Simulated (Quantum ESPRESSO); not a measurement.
# InP (F-43m): zone-centre phonons, part 2 of 4

Aim: the zone-centre modes of InP (F-43m).

Quantum ESPRESSO 7.5; DFT LDA, scalar-relativistic, plane waves, PseudoDojo norm-conserving pseudopotentials.

So far. Step 2 (A first look): A gap of 1.3 eV opens on this mesh, so the crystal is taken as an insulator; the start stands at -1.4 GPa. Step 4 (Ground state): The cell stands at 0 GPa, close enough for phonons.

The database entry behind the starting cell differs from later determinations by our own check (0.1 to 0.3 % short, probably kX units), so it need not match the best structure at ambient conditions.

### 5. Zone-centre response

At q = 0 one unit cell holds all displacements; symmetry groups them into irreducible representations that are solved one by one. The response to a field gives ε∞ and the Born charges, which polar modes need.

Input file ph.in:

```
phonons
&INPUTPH
  prefix = 'x'
  outdir = './tmp'
  fildyn = 'g.dyn'
  tr2_ph = 1.0d-18
  epsil  = .true.
/
0.000000000000 0.000000000000 0.000000000000
```

On the command line:

```console
OMP_NUM_THREADS=1 mpirun -n 4 ph.x -nk 4 -in ph.in > ph.out
```

What it wrote:

```text
[banners, grids, parts of the stress and lines that vanish by symmetry left out]
[banner, memory and clock lines left out]
Program PHONON v.7.5

     ./tmp/x.save/

     IMPORTANT: XC functional enforced from input :
     Exchange-correlation= PW
                           (   1   4   0   0   0   0   0)
     Any further DFT definition will be discarded
     Please, verify this is what you really want

     G-vector sticks info

     Reading collected, re-writing distributed wavefunctions in ./tmp/

     Number and degeneracy of irreps per q-point
       N         xq(1)         xq(2)         xq(3)   N irreps
       1   0.000000000   0.000000000   0.000000000       2
        3   3

     Calculation of q =    0.0000000   0.0000000   0.0000000

     phonons

     bravais-lattice index     =            2
     lattice parameter (alat)  =      11.0034  a.u.
     unit-cell volume          =     333.0592 (a.u.)^3
     number of atoms/cell      =            2
     number of atomic types    =            2
     kinetic-energy cut-off    =      77.0000  Ry
     charge density cut-off    =     308.0000  Ry
     convergence threshold     =      1.0E-18
     beta                      =       0.7000
     number of iterations used =            4
     Exchange-correlation= PW
                           (   1   4   0   0   0   0   0)

     celldm(1)=   11.00341  celldm(2)=    0.00000  celldm(3)=    0.00000
     celldm(4)=    0.00000  celldm(5)=    0.00000  celldm(6)=    0.00000

     crystal axes: (cart. coord. in units of alat)
               a(1) = ( -0.5000  0.0000  0.5000 )
               a(2) = (  0.0000  0.5000  0.5000 )
               a(3) = ( -0.5000  0.5000  0.0000 )

     reciprocal axes: (cart. coord. in units 2 pi/alat)
               b(1) = ( -1.0000 -1.0000  1.0000 )
               b(2) = (  1.0000  1.0000  1.0000 )
               b(3) = ( -1.0000  1.0000 -1.0000 )

     Atoms inside the unit cell:

     Cartesian axes

     site n.  atom      mass           positions (alat units)
        1  In    114.8180   tau(    1) = (    0.00000    0.00000    0.00000  )
        2  P      30.9738   tau(    2) = (   -0.25000    0.25000    0.25000  )

     Computing dynamical matrix for
                    q = (   0.0000000   0.0000000   0.0000000 )

     25 Sym.Ops. (with q -> -q+G )

     G cutoff =  944.5942  (  30467 G-vectors)     FFT grid: ( 45, 45, 45)
     number of k points=    60
                       cart. coord. in units 2pi/alat
        k(    1) = (  -0.0625000   0.0625000   0.0625000), wk =   0.0078125
        k(    2) = (  -0.1875000   0.1875000  -0.0625000), wk =   0.0234375
        k(    3) = (  -0.3125000   0.3125000  -0.1875000), wk =   0.0234375
        [... further k-points left out ...]

     PseudoPot. # 1 for In read from file:
     ./pseudo/In.upf
     Pseudo is Norm-conserving + core correction, Zval = 13.0
     Using radial grid of 1894 points,  6 beta functions with:
                l(1) =   0
                l(2) =   0
                l(3) =   1
                l(4) =   1
                l(5) =   2
                l(6) =   2

     PseudoPot. # 2 for P  read from file:
     ./pseudo/P.upf
     Pseudo is Norm-conserving + core correction, Zval =  5.0
     Using radial grid of 1298 points,  6 beta functions with:
                l(1) =   0
                l(2) =   0
                l(3) =   1
                l(4) =   1
                l(5) =   2
                l(6) =   2

     Mode symmetry, T_d (-43m)  point group:

     Electric field:
     Dielectric constant
     Born effective charges as d Force / d E

     Atomic displacements:
     There are    2 irreducible representations

     Representation     1      3 modes -  To be done

     Representation     2      3 modes -  To be done

     Alpha used in Ewald sum =   2.8000

     Electric Fields Calculation

      iter #   1   av.it.:   8.2
      thresh= 1.000E-02 alpha_mix =  0.700 |ddv_scf|^2 =  9.911E-08

      iter #   2   av.it.:  15.9
      thresh= 3.148E-05 alpha_mix =  0.700 |ddv_scf|^2 =  9.861E-09

      iter #   3   av.it.:  15.9
      thresh= 9.930E-06 alpha_mix =  0.700 |ddv_scf|^2 =  1.282E-10

      iter #   4   av.it.:  16.5
      thresh= 1.132E-06 alpha_mix =  0.700 |ddv_scf|^2 =  2.170E-11

      iter #   5   av.it.:  16.0
      thresh= 4.658E-07 alpha_mix =  0.700 |ddv_scf|^2 =  4.015E-13

      iter #   6   av.it.:  15.5
      thresh= 6.337E-08 alpha_mix =  0.700 |ddv_scf|^2 =  5.399E-15

      iter #   7   av.it.:  15.8
      thresh= 7.348E-09 alpha_mix =  0.700 |ddv_scf|^2 =  1.148E-16

      iter #   8   av.it.:  16.1
      thresh= 1.072E-09 alpha_mix =  0.700 |ddv_scf|^2 =  2.123E-19

     End of electric fields calculation

          Dielectric constant in cartesian axis

          (      11.530803361       0.000000000       0.000000000 )
          (      -0.000000000      11.530803361      -0.000000000 )
          (       0.000000000      -0.000000000      11.530803361 )

          Effective charges (d Force / dE) in cartesian axis without acoustic sum rule applied (asr)

           atom    1  In    Mean Z*:        2.46111
      Ex  (        2.46111        0.00000       -0.00000 )
      Ey  (       -0.00000        2.46111       -0.00000 )
      Ez  (       -0.00000        0.00000        2.46111 )
           atom    2  P     Mean Z*:       -2.46212
      Ex  (       -2.46212        0.00000        0.00000 )
      Ey  (        0.00000       -2.46212        0.00000 )
      Ez  (        0.00000        0.00000       -2.46212 )

          Effective charges Sum: Mean:       -0.00101
             -0.00101       -0.00000       -0.00000
              0.00000       -0.00101        0.00000
             -0.00000        0.00000       -0.00101

          Effective charges (d Force / dE) in cartesian axis with asr applied:
           atom    1  In    Mean Z*:        2.46162
      E*x (        2.46162        0.00000       -0.00000 )
      E*y (       -0.00000        2.46162       -0.00000 )
      E*z (       -0.00000       -0.00000        2.46162 )
           atom    2  P     Mean Z*:       -2.46162
      E*x (       -2.46162       -0.00000        0.00000 )
      E*y (        0.00000       -2.46162        0.00000 )
      E*z (        0.00000        0.00000       -2.46162 )

     Representation #   1 modes #   1   2   3

     Self-consistent Calculation

      iter #   1   av.it.:   7.1
      thresh= 1.000E-02 alpha_mix =  0.700 |ddv_scf|^2 =  5.445E-08

      iter #   2   av.it.:  16.0
      thresh= 2.334E-05 alpha_mix =  0.700 |ddv_scf|^2 =  6.537E-09

      iter #   3   av.it.:  16.0
      thresh= 8.085E-06 alpha_mix =  0.700 |ddv_scf|^2 =  8.671E-11

      iter #   4   av.it.:  16.4
      thresh= 9.312E-07 alpha_mix =  0.700 |ddv_scf|^2 =  1.096E-11

      iter #   5   av.it.:  16.1
      thresh= 3.311E-07 alpha_mix =  0.700 |ddv_scf|^2 =  3.872E-14

      iter #   6   av.it.:  15.9
      thresh= 1.968E-08 alpha_mix =  0.700 |ddv_scf|^2 =  2.948E-16

[...]
End of self-consistent calculation

     Convergence has been achieved

     Representation #   2 modes #   4   5   6

     Self-consistent Calculation

[...]
iter #   3   av.it.:  16.2
      thresh= 7.663E-05 alpha_mix =  0.700 |ddv_scf|^2 =  4.247E-10

      iter #   4   av.it.:  16.3
      thresh= 2.061E-06 alpha_mix =  0.700 |ddv_scf|^2 =  7.954E-12

      iter #   5   av.it.:  15.4
      thresh= 2.820E-07 alpha_mix =  0.700 |ddv_scf|^2 =  7.467E-13

      iter #   6   av.it.:  16.1
      thresh= 8.641E-08 alpha_mix =  0.700 |ddv_scf|^2 =  3.712E-15

      iter #   7   av.it.:  15.5
      thresh= 6.093E-09 alpha_mix =  0.700 |ddv_scf|^2 =  1.114E-16

      iter #   8   av.it.:  16.0
      thresh= 1.055E-09 alpha_mix =  0.700 |ddv_scf|^2 =  1.712E-18

      iter #   9   av.it.:  15.8
      thresh= 1.308E-10 alpha_mix =  0.700 |ddv_scf|^2 =  6.948E-20

     End of self-consistent calculation

     Convergence has been achieved

     Number of q in the star =    1
     List of q in the star:
          1   0.000000000   0.000000000   0.000000000

          Dielectric constant in cartesian axis

          (      11.530803361       0.000000000       0.000000000 )
          (      -0.000000000      11.530803361      -0.000000000 )
          (       0.000000000      -0.000000000      11.530803361 )

          Effective charges (d Force / dE) in cartesian axis without acoustic sum rule applied (asr)

           atom    1  In    Mean Z*:        2.46111
      Ex  (        2.46111        0.00000       -0.00000 )
      Ey  (       -0.00000        2.46111       -0.00000 )
      Ez  (       -0.00000        0.00000        2.46111 )
           atom    2  P     Mean Z*:       -2.46212
      Ex  (       -2.46212        0.00000        0.00000 )
      Ey  (        0.00000       -2.46212        0.00000 )
      Ez  (        0.00000        0.00000       -2.46212 )

          Effective charges Sum: Mean:       -0.00101
             -0.00101       -0.00000       -0.00000
              0.00000       -0.00101        0.00000
             -0.00000        0.00000       -0.00101

          Effective charges (d Force / dE) in cartesian axis with asr applied:
           atom    1  In    Mean Z*:        2.46162
      E*x (        2.46162        0.00000       -0.00000 )
      E*y (       -0.00000        2.46162       -0.00000 )
      E*z (       -0.00000       -0.00000        2.46162 )
           atom    2  P     Mean Z*:       -2.46162
      E*x (       -2.46162       -0.00000        0.00000 )
      E*y (        0.00000       -2.46162        0.00000 )
      E*z (        0.00000        0.00000       -2.46162 )

     Diagonalizing the dynamical matrix

     q = (    0.000000000   0.000000000   0.000000000 )

 **************************************************************************
     freq (    1) =       0.069018 [THz] =       2.302198 [cm-1]
     freq (    2) =       0.069018 [THz] =       2.302198 [cm-1]
     freq (    3) =       0.069018 [THz] =       2.302198 [cm-1]
     freq (    4) =       9.118279 [THz] =     304.153058 [cm-1]
     freq (    5) =       9.118279 [THz] =     304.153058 [cm-1]
     freq (    6) =       9.118279 [THz] =     304.153058 [cm-1]
 **************************************************************************

     Mode symmetry, T_d (-43m)  point group:

     freq (   1-   3) =          2.3  [cm-1]   --> T_2  G_15 P_4   I+R
     freq (   4-   6) =        304.2  [cm-1]   --> T_2  G_15 P_4   I+R
```

It took 6.4 min on 4 MPI ranks of Arm Neoverse V1, shared host.

Read from the output:

```yaml
miss_of_the_charge_sum_rule: 0.001010 e
largest_acoustic_frequency_at_the_zone_centre_before_the_sum_rule: 2.3 cm⁻¹
highest_optical_zone_centre_mode_no_lo_to_term: 304.1 cm⁻¹
lowest_optical_zone_centre_mode: 304.1 cm⁻¹
mean_high_frequency_dielectric_constant: 11.53
largest_born_charge_in_size_third_of_the_trace: 2.462 e
```

Born charge (rows field, columns displacement), before the sum rule (e), principal values of the symmetric part by kind of site:

```
atom  atoms with these values    low  middle   high   mean
 In1                        1   2.46    2.46   2.46   2.46
  P2                        1  -2.46   -2.46  -2.46  -2.46
```

In full for P2:

```
-2.46  0.00  0.00
 0.00 -2.46  0.00
 0.00  0.00 -2.46
```

High-frequency dielectric tensor:

```
11.53  0.00  0.00
 0.00 11.53  0.00
 0.00  0.00 11.53
```

The acoustic modes at Γ come out as far as 2.3 cm⁻¹ from zero, where they should vanish, a small numerical error; the Born charges miss their sum rule by 0.0010 e, which is good.

### 6. Zone-centre analysis

A rigid shift of the crystal must cost nothing, but grids and finite bases break this; the acoustic sum rule is imposed before the matrix is diagonalised again. With Born charges the intensities follow, and the static dielectric tensor.

Input file dynmat.in:

```
&INPUT
  fildyn = 'g.dyn'
  asr    = 'simple'
  fileig = 'dynmat.eig'
  lperm  = .true.
/
```

On the command line:

```console
dynmat.x -in dynmat.in > dynmat.out
```

What it wrote:

```text
[banner, memory and clock lines left out]
Program DYNMAT v.7.5

     Reading Dynamical Matrix from file g.dyn
     ...Force constants read
     ...epsilon and Z* read
     A direction for q was not specified:TO-LO splitting will be absent

     Polarizability (A^3 units)
     multiply by 0.221716 for Clausius-Mossotti correction
        41.359618   -0.000000    0.000000
         0.000000   41.359618   -0.000000
         0.000000   -0.000000   41.359618

     IR activities are in (D/A)^2/amu units

# mode   [cm-1]    [THz]      IR
    1     -0.00   -0.0000    0.0000
    2      0.00    0.0000    0.0000
    3      0.00    0.0000    0.0000
    4    304.15    9.1182    5.7311
    5    304.15    9.1182    5.7311
    6    304.15    9.1182    5.7311

Electronic dielectric permittivity tensor (relative, adimensional)
        11.530803   -0.000000    0.000000
         0.000000   11.530803   -0.000000
         0.000000   -0.000000   11.530803

 ... with zone-center polar mode contributions
        14.208061    0.000000   -0.000000
         0.000000   14.208061    0.000000
        -0.000000    0.000000   14.208061
```

It took 0.46 s on 1 thread.

Read from the output:

| Property | Result |
| --- | --- |
| mean static dielectric constant | 14.21 |

Unit eigenvectors of the mass-weighted matrix after the sum rule; no LO-TO term. The modes at Γ (shares of kinetic energy by element, %):

```
mode  frequency (cm⁻¹)  symmetry  In %  P %
   1               0.0  acoustic    79   21
   2               0.0  acoustic    79   21
   3               0.0  acoustic    79   21
   4             304.2        T2    21   79
   5             304.2        T2    21   79
   6             304.2        T2    21   79
```

Displacements in mode 5 (304.2 cm⁻¹), the largest set to 1:
```
In1  0.00 -0.27  0.00
P2   0.00  1.00  0.00
```

Degenerate modes summed, no LO-TO term. Lines of the infrared spectrum (strongest = 100):

```
position (cm⁻¹)  lines merged  label  IR intensity, relative
            304             3     T2                     100
```

Static dielectric tensor (ions relaxed, fixed cell):

```
14.21  0.00  0.00
 0.00 14.21  0.00
 0.00  0.00 14.21
```

The rule moves no optical mode by more than 0.1 cm⁻¹.

### 7. Modes along a direction of q (1 0 0)

A longitudinal polar mode sets up a macroscopic field that stiffens it; the term hangs on the direction from which q goes to zero.

Input file dynmat.in:

```
&INPUT
  fildyn = 'g.dyn'
  asr    = 'simple'
  fileig = 'dynmat.eig'
  q(1)   = 1.0
  q(2)   = 0.0
  q(3)   = 0.0
/
```

On the command line:

```console
dynmat.x -in dynmat.in > dynmat.out
```

What it wrote:

```text
[banner, memory and clock lines left out]
Program DYNMAT v.7.5

     Reading Dynamical Matrix from file g.dyn
     ...Force constants read
     ...epsilon and Z* read

     Polarizability (A^3 units)
     multiply by 0.221716 for Clausius-Mossotti correction
        41.359618   -0.000000    0.000000
         0.000000   41.359618   -0.000000
         0.000000   -0.000000   41.359618

     IR activities are in (D/A)^2/amu units

# mode   [cm-1]    [THz]      IR
    1     -0.00   -0.0000    0.0000
    2     -0.00   -0.0000    0.0000
    3     -0.00   -0.0000    0.0000
    4    304.15    9.1182    5.7311
    5    304.15    9.1182    5.7311
    6    337.62   10.1215    5.7311
```

The job ended after 0.45 s (1 thread).

This step gave:

```yaml
highest_mode_moved_by_the_lo_to_term: 337.6 cm⁻¹
```

Zone-centre frequencies as printed; negative means imaginary. Modes:

```
mode  frequency (cm⁻¹)
   1                 0
   2                 0
   3                 0
   4             304.1
   5             304.1
   6             337.6
```

The field moves one mode, from 304 to 338 cm⁻¹; the others stay.

### 8. Self-consistent run for the response, volume × 0.94

Bonds stiffen under compression, so frequencies follow the volume; the atoms are not relaxed anew.

Input file scf.in:

```
&CONTROL
  calculation = 'scf'
  prefix      = 'x'
  outdir      = './tmp'
  pseudo_dir  = './pseudo'
  tprnfor     = .true.
  tstress     = .true.
/
&SYSTEM
  ibrav       = 2
  celldm(1)   = 10.77878417
  nat         = 2
  ntyp        = 2
  ecutwfc     = 77.0
  occupations = 'fixed'
  nbnd        = 11
/
&ELECTRONS
  conv_thr         = 1.0d-12
  mixing_beta      = 0.7
  electron_maxstep = 100
/
ATOMIC_SPECIES
 In    114.8180  In.upf
 P      30.9738  P.upf
ATOMIC_POSITIONS crystal
 In     0.000000000   0.000000000   0.000000000
 P      0.250000000   0.250000000   0.250000000
K_POINTS automatic
 8 8 8 1 1 1
```

On the command line:

```console
OMP_NUM_THREADS=1 mpirun -n 4 pw.x -nk 4 -in scf.in > scf.out
```

What it wrote:

```text
[banners, grids, parts of the stress and lines that vanish by symmetry left out]
[banner, memory and clock lines left out]
Program PWSCF v.7.5

[...]
kinetic-energy cutoff     =      77.0000  Ry
     charge density cutoff     =     308.0000  Ry
     scf convergence threshold =      1.0E-12
[...]
Exchange-correlation= SLA  PW   NOGX NOGC
                           (   1   4   0   0   0   0   0)
[...]
24 Sym. Ops. (no inversion) found
[...]
number of k points=    60
[...]
c_bands:  1 eigenvalues not converged
[...]
End of self-consistent calculation
[...]
highest occupied, lowest unoccupied level (ev):     7.9176    9.3511
!    total energy              =    -146.43561200 Ry
[...]
convergence has been achieved in  10 iterations
[...]
atom    1 type  1   force =     0.00000000   -0.00000000    0.00000000
     atom    2 type  2   force =     0.00000000    0.00000000    0.00000000
     Total force =     0.000000     Total SCF correction =     0.000000
[...]
total   stress  (Ry/bohr**3)                   (kbar)     P=       50.78
[...]
XML data file, charge density, pseudopotentials, collected wavefunctions
```

Elapsed: 16 s, on 4 MPI ranks; 63 s of CPU time.

This step gave:

| Property | Result |
| --- | --- |
| volume per atom | 23.20 Å³ |
| pressure | 5.078 GPa |
| gap on the k-mesh | 1.434 eV |

(Continued in part 3 of 4.)

[Host names and launcher messages were left out of these logs when they were recorded.]

[Logs are printed without paths, hosts, clocks, repeated set-up lines and the standing remarks that a program may print on its own settings, such as how far it seeks lower states.]

[Hosts, paths, dates, database ids (printed as entryN), source tags and the programs' standing remarks are cut or masked in the printed files.]
